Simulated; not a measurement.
# InTeCl (element-swapped structure): how the settings move a single-point run

How sensitive is a single-point run of InTeCl (element-swapped structure) to its settings? A reference run comes first, then three runs with altered input.

Program: an electronic-structure code. Level of theory: reference: DFT PBE, plane waves, PAW, scalar-relativistic, no spin polarisation. These are calculated values, not measurements.

1 further run of the same task is left out (set aside as unsound or not needed).

### 1 The structure to begin with

Symmetry: P4/nmm, No. 129, tetragonal system. Conventional cell: a = 4.346 Å, b = 4.346 Å, c = 7.661 Å, α = 90.00°, β = 90.00°, γ = 90.00°. In (site symmetry 4mm) is surrounded by 4 Te at 2.68 Å and 5 Cl at 3.27 to 3.41 Å. Cl (site symmetry 4mm) has 5 In at 3.27 to 3.41 Å as nearest neighbours. Te (site symmetry -4m2) has 4 In at 2.68 Å and 4 Te at 3.07 Å as nearest neighbours.

Coordinates:

```cif
data_structure
_symmetry_space_group_name_H-M 'P 1'
_symmetry_Int_Tables_number 1
_cell_length_a 4.3458
_cell_length_b 4.3458
_cell_length_c 7.6610
_cell_angle_alpha 90.000
_cell_angle_beta 90.000
_cell_angle_gamma 90.000
_cell_volume 144.69
loop_
_atom_site_label
_atom_site_type_symbol
_atom_site_fract_x
_atom_site_fract_y
_atom_site_fract_z
_atom_site_occupancy
In1 In 0.00000 0.50000 0.20500 1
In2 In 0.50000 0.00000 0.79500 1
Cl1 Cl 0.00000 0.50000 0.65000 1
Cl2 Cl 0.50000 0.00000 0.35000 1
Te1 Te 0.50000 0.50000 0.00000 1
Te2 Te 0.00000 0.00000 0.00000 1
```

### 2 The reference run

File input.yaml:

```yaml
crystal:
  lattice:
    - [4.345832, 0.0, 0.0]
    - [0.0, 4.345832, 0.0]
    - [0.0, 0.0, 7.660989]
  atoms:
    - { symbol: In, position: [0.0, 0.5, 0.205] }
    - { symbol: In, position: [0.5, 0.0, 0.795] }
    - { symbol: Cl, position: [0.0, 0.5, 0.65] }
    - { symbol: Cl, position: [0.5, 0.0, 0.35] }
    - { symbol: Te, position: [0.5, 0.5, 0.0] }
    - { symbol: Te, position: [0.0, 0.0, 0.0] }
  symmetry: { tolerance: 0.0003 }
kpoints:
  mp_grid: { grid: [4, 4, 3], shift: [0, 0, 0] }
magnetization:
  spin_polarized: false
scf:
  occupations: { method: gaussian, width: 0.0123 }
hamiltonian:
  pseudopotentials: { kind: paw }
  xc: pbe
basis:
  ecutwfc: 420
output:
  forces: true
  stress: true
  eigenvalues: true
```

Launch:

```
> dft run input.yaml --threads 1 --pin off --max-ram 2560MiB --backend cpu --events-out ev --progress --plain --runs-dir out
```

### 3 Variant: xc pbesol

Edit input.yaml of step 2 so:

```diff
@@ -21,3 +21,3 @@
   pseudopotentials: { kind: paw }
-  xc: pbe
+  xc: pbesol
 basis:
@@ -28 +28,5 @@
   eigenvalues: true
+  write_density: true
+  write_potential: true
+  elf: true
+  volumetric_format: npy
```

### 4 Variant: dispersion d4, xc_grid 4

Edit input.yaml of step 2 so:

```diff
@@ -22,4 +22,6 @@
   xc: pbe
+  dispersion: d4
 basis:
   ecutwfc: 420
+  xc_grid: 4
 output:
```

### 5 Changing settings: scf.algorithm direct_min

Edit input.yaml of step 2 so:

```diff
@@ -19,2 +19,3 @@
   occupations: { method: gaussian, width: 0.0123 }
+  algorithm: direct_min
 hamiltonian:
@@ -28 +29,5 @@
   eigenvalues: true
+  write_density: true
+  write_potential: true
+  elf: true
+  volumetric_format: npy
```

What does the calculation give? Wanted: for each run, ending; energy change; pressure; gap; force.

**Answer**, as computed:

```
                        run     ending                                     energy change  pressure (GPa)  gap (eV)  force (eV/Å)  cycles   time
                  reference  converged                                                 0            22.4      0.00          6.17      11  5.5 s
               1: xc pbesol  converged                                    not comparable            18.6      0.00          5.83      11  7.4 s
2: dispersion d4, xc_grid 4  converged  -399.6 meV/atom (offset of the dispersion model)            20.0      0.00          6.16      11  5.6 s
3: scf.algorithm direct_min  converged                                      0.0 meV/atom            22.4      0.00          6.17       6   19 s
```

Times don't compare one to one where runs were asked for different outputs or read a saved state (see the inputs); cycles may leave out searches for a lower state.

Residual by cycle in the longest SCF loop of each run; runs are numbered as in the table. The quantity is the density residual dr2, in eV.

```
cycle  reference    run 1    run 2   run 3
    1      0.614    0.529    0.614   0.574
    2      0.299    0.254    0.299  0.0141
    3      0.242    0.199    0.242  2.5e-4
    4     0.0304   0.0417   0.0304  1.0e-5
    5    0.00299  0.00288  0.00299  5.5e-7
    6     4.4e-4   5.1e-4   4.4e-4  1.8e-8
    7     1.7e-4   1.2e-4   1.7e-4       -
    8     6.9e-5   5.3e-5   6.9e-5       -
    9     6.3e-6   7.2e-6   6.3e-6       -
   10     5.2e-7   5.8e-7   5.2e-7       -
   11     7.9e-8   3.0e-8   7.9e-8       -
```

What this shows: «scf.algorithm direct_min» leaves the energy as it was. The pressure spans 18.6 to 22.4 GPa over the reference and the converged variants. The structure is not at rest: the sound run finds 22 GPa, so these are no properties of the relaxed crystal. 

Caveats on the reference run: its mesh is coarse for a cell with so small a gap or none; the structure is made up and not relaxed.

Timing: 4 timed runs behind this (inputs of 6 atoms) needed 5.5 to 19 s of wall time each, on one thread of Arm Neoverse V2. The hosts were shared with other jobs. The program was a development build.
